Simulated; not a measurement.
O started on a Sn site next to Sn started in the widest void in rutile SnO2, 73 atoms, charge 0

All numbers come from an electronic-structure code (PAW, plane waves, no spin–orbit coupling) at the single k point (¼, ¼, ¼) without its symmetry partners. The atoms were relaxed with PBEsol in a fixed cell; other functionals are single points on those atoms unless said otherwise. The valence top and gap of the host come from its small cell on a dense mesh, with the band extrema sought between the mesh points, lined up by the mean potential, PBEsol gap 0.92 eV, HSE06 gap 2.75 eV.

Relaxed structure:

```
Sn O
1.0
     9.53809    0.00000    0.00000
     0.00000    9.53809    0.00000
     0.00000    0.00000    9.63630
Sn O
24 49
Direct
  0.00388 0.00072 0.00132
  0.00120 0.99804 0.33583
  0.00527 0.99665 0.66858
  0.00404 0.49824 0.00232
  0.00257 0.49975 0.33596
  0.00591 0.49714 0.66857
  0.50215 0.99933 0.00120
  0.50367 0.99787 0.33483
  0.50478 0.99600 0.66859
  0.51411 0.49184 0.99303
  0.50149 0.50043 0.66858
  0.25519 0.24987 0.17108
  0.25207 0.24362 0.50406
  0.25572 0.24932 0.83667
  0.24612 0.75575 0.16858
  0.25360 0.74746 0.50127
  0.25446 0.74833 0.83588
  0.75364 0.24826 0.16857
  0.75648 0.24590 0.50300
  0.75601 0.24544 0.83415
  0.75204 0.74672 0.16608
  0.75261 0.74621 0.50048
  0.75829 0.74984 0.83310
  0.51008 0.48780 0.34411
  0.35553 0.55761 0.21470
  0.15794 0.15359 0.00305
  0.15450 0.15087 0.33537
  0.15594 0.15138 0.67153
  0.15893 0.65084 0.00386
  0.14048 0.66573 0.33808
  0.15782 0.65123 0.66865
  0.65544 0.15351 0.00153
  0.65588 0.15268 0.33586
  0.65997 0.14712 0.66816
  0.67052 0.64386 0.99503
  0.65500 0.64827 0.33366
  0.65725 0.65172 0.66855
  0.35365 0.34694 0.00350
  0.35806 0.33137 0.34213
  0.35021 0.34466 0.66861
  0.33622 0.86137 0.99909
  0.35109 0.84294 0.33328
  0.35069 0.84409 0.66850
  0.84925 0.34602 0.00129
  0.84841 0.34645 0.33561
  0.85480 0.34194 0.66900
  0.85107 0.84739 0.00179
  0.84835 0.84398 0.33410
  0.85055 0.84596 0.66563
  0.09965 0.40063 0.17049
  0.10277 0.40231 0.50071
  0.10233 0.40154 0.83671
  0.09633 0.90564 0.16858
  0.10292 0.90423 0.50201
  0.09771 0.89902 0.83515
  0.59906 0.40285 0.16857
  0.60465 0.39879 0.50898
  0.60315 0.39728 0.82817
  0.60135 0.90233 0.16666
  0.60038 0.89959 0.50045
  0.59959 0.89913 0.83645
  0.40734 0.09552 0.16904
  0.40550 0.09014 0.50332
  0.40995 0.09812 0.83353
  0.44428 0.64630 0.12253
  0.40705 0.59355 0.50302
  0.40836 0.59486 0.83413
  0.90555 0.09637 0.16858
  0.90758 0.09414 0.50244
  0.90776 0.09432 0.83471
  0.90638 0.59455 0.16811
  0.90378 0.59195 0.50362
  0.91176 0.59640 0.83384
```

Chemical potentials μ are those of reference phases of the elements at zero temperature by the same functional (the usual solids, diamond for C, grey Sn, and the molecules H2, N2, O2, F2, Cl2, Br2 and S8).

```tsv
functional	E(defect) − E(host) − Σ nμ + q·E_VBM (eV)	monopole (eV)	alignment (eV)	formation energy at E_F = VBM (eV)	moment (μB)	wall time, shared host
PBEsol	2.32	0.00	0.00	2.32	0 (no spin)	54 s on NVIDIA H100 (relaxation)
HSE06	2.71	0.00	0.00	2.71	0 (no spin)	71 s on NVIDIA H100
```

HSE06 one-electron levels near the gap (the ten most localised at most), from the host's valence top:

```
level (eV)  spin  filling  atoms sharing it  element of the atom with most weight
     -0.17  both     2.00              46.9                                spread
     -0.02  both     2.00               5.1                                     O
     -0.01  both     2.00               7.4                                     O
```

All elements are taken at their own reference at once; growth conditions shift these energies, within the limits that competing phases set.

One k point and a cell of this size can leave errors of several tenths of an eV in such numbers.
